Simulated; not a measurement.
Structures of CaOs: which is lowest?

Plane-wave DFT with scalar-relativistic PAW potentials, cutoff 420 eV, Γ-centred meshes chosen by cell and gap, Gaussian smearing with energies taken to zero width. Every cell was relaxed (cell and atoms) in a run of its own, within the symmetry of its start. Functional: PBE.

Relaxed structures (starts from databases or built by putting these elements on another compound's sites):
A. P4/mmm, 2 atoms in the computed cell, a = 2.854 Å, c = 4.673 Å; sites (symmetry × multiplicity) Ca 4/mmm × 1, Os 4/mmm × 1; start: built
B. P6_3/mmc, 4 atoms in the computed cell, a = 3.006 Å, c = 9.614 Å; sites (symmetry × multiplicity) Ca -3m. × 2, Os -6m2 × 2; start: built

**Question.** Rank them by energy. Could pressure change the order?

**Answer.**
| structure | group | E − E(lowest) (meV/atom) | V (Å³/atom) | gap on mesh (eV) |
| --- | --- | --- | --- | --- |
| A | P4/mmm | 0.0 | 19.03 | 0.00 |
| B | P6_3/mmc | 76 | 18.81 | 0.00 |

A is lowest, 76 meV/atom under B. The two lowest differ in volume by under 3 %, too little for a first-order estimate of what pressure does to that pair (other pairs aren't weighed here); with rigid cells even 3 % in favour of the higher one would need about 21 GPa. Other structures may lie lower than all of these, and vibrations aren't counted.

Spin-orbit coupling is left out, which matters for the bands of heavy elements.

Of two timed runs behind this (PBE cell relaxation; inputs of 2 to 4 atoms), the shorter needed 83 s of wall time and the longer 88 s, on one thread of Arm Neoverse V1. Launch command: `dft run input.yaml --threads 1 --pin off --max-ram 2560MiB --backend cpu --events-out ev --progress --plain --runs-dir out`. The hosts were shared with other jobs. The program was a development build.
